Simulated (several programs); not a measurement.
**TlH (honeycomb monolayer) from semi-empirical methods to plane-wave DFT**

A free-standing honeycomb monolayer of TlH, relaxed with r2SCAN in the unnamed code, was computed with several methods. The sheet's in-plane cell has a = 3.520 Å, b = 3.520 Å (γ = 120.0°), and its outermost atoms lie 1.02 Å apart along the normal. Around Tl lie 3 H at 2.27 Å; around H lie 3 Tl at 2.27 Å. Computed, not measured; no magnetism was allowed, and whether the structure is a known phase isn't checked.

```cif
data_structure
_symmetry_space_group_name_H-M 'P 1'
_symmetry_Int_Tables_number 1
_cell_length_a 3.5203
_cell_length_b 3.5203
_cell_length_c 25.7721
_cell_angle_alpha 90.000
_cell_angle_beta 90.000
_cell_angle_gamma 120.000
_cell_volume 276.60
loop_
_atom_site_label
_atom_site_type_symbol
_atom_site_fract_x
_atom_site_fract_y
_atom_site_fract_z
_atom_site_occupancy
Tl1 Tl 0.33333 0.66667 0.29843 1
H1 H 0.66667 0.33333 0.33792 1
```
Two periodic directions, a and b.

Gaps and times are for a single point on this cell. Times are rough, from shared hosts (AMD EPYC 7R13 Processor; Arm Neoverse V1; NVIDIA H100 80GB HBM3), and each method has its own mesh and cell size. PM6 (MOPAC), PM7 (MOPAC), GFN1-xTB (tblite), GFN2-xTB (tblite) treat a cluster of cells at its zone centre, which samples few k points: where these miss a band edge, the gap comes out too large for that reason alone. Gaps from k meshes are read at a limited set of points (mesh, symmetry points, PBE's band edges), so each method's own least gap may be somewhat smaller. xTB and the PM methods were fitted mostly to molecules, and can miss a solid's gap by electronvolts. Minimal bases can be far off for gaps. Times of the plane-wave ladder aren't listed, since it ran on unlike processors and cards. GLLB-SC's gap includes the derivative discontinuity. d marks a direct gap, i an indirect one (no mark: not told apart).

| method | kind | gap (eV) | atoms computed | processor time |
| --- | --- | --- | --- | --- |
| PM6 (MOPAC) | semi-empirical | 4.32 | cluster | – |
| PM7 (MOPAC) | semi-empirical | 5.39 | cluster | – |
| GFN1-xTB (tblite) | tight binding | 2.01 | cluster | – |
| GFN2-xTB (tblite) | tight binding | 3.07 | cluster | – |
| light PBE (260 eV and a coarse mesh) | light plane-wave | 1.42 i | 2 | 2.8 s |
| PBE/single zeta (GPAW) | small basis | 1.24 i | 2 | – |
| LDA | semilocal | 1.23 i | 2 | – |
| PBE+SOC | semilocal | 0.80 i | 2 | – |
| PBE | semilocal | 1.41 i | 2 | – |
| Hartree-Fock | exact exchange | 6.67 i | 2 | – |
| r2SCANh | hybrid | 2.12 i | 2 | – |
| PBE0 | hybrid | 2.52 i | 2 | – |
| HSE06+SOC | hybrid | 1.23 i | 2 | – |
| r2SCAN | semilocal | 1.70 i | 2 | – |
| HSE06 | hybrid | 1.88 i | 2 | – |
| GLLB-SC (GPAW) | model potential | 2.91 | 2 | – |

Against HSE06 (1.88 eV) and with closed or daggered gaps left aside, the nearest gap at the points sampled is that of GFN1-xTB (tblite) (+0.13 eV) and the farthest that of Hartree-Fock (+4.79 eV). HSE06 is only a yardstick of convenience, and nearness to it can be luck.

Only the rows marked +SOC include spin-orbit coupling.
